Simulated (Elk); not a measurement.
# A metal with nuclear charge 81.78 (Tl–Pb)

In a virtual crystal each site holds one averaged atom with a fractional nuclear charge, a model of a random alloy or of doping without local disorder.

Elk 11.2.3 (with local patches), all-electron APW+lo, PBE, scalar-relativistic bands, R·Kmax = 7.5, lmax = 8, energies extrapolated to zero smearing, Fermi–Dirac smearing of 0.082 eV, spheres of 2.60 bohr, meshes bcc 14×14×14, fcc 13×13×13, hcp 12×12×7; all structures at 31.82 Å³/atom, hcp at c/a = 1.62. For eight real non-magnetic metals such differences agreed with a second LAPW code within 2 meV/atom on the same meshes, but the meshes themselves leave up to 10 meV/atom. N(EF) comes from the interpolated density of states. The volume was set, not relaxed.

Task: Which structure is lowest at this volume?

Result: fcc, 31 meV/atom below hcp:

```csv
structure,"E − E(bcc, no spin) (meV/atom)","N(EF), interpolated DOS (states/eV/atom)"
bcc,0.0,0.58
fcc,-45.2,0.54
hcp,-14.2,0.63
```

Timing: 3 timed runs behind this took 20 to 35 s of wall time each, on one thread of Intel Xeon Platinum 8488C (Sapphire Rapids). Launch command: `OMP_NUM_THREADS=1 elk`. The hosts were shared with other jobs, which can slow a run.
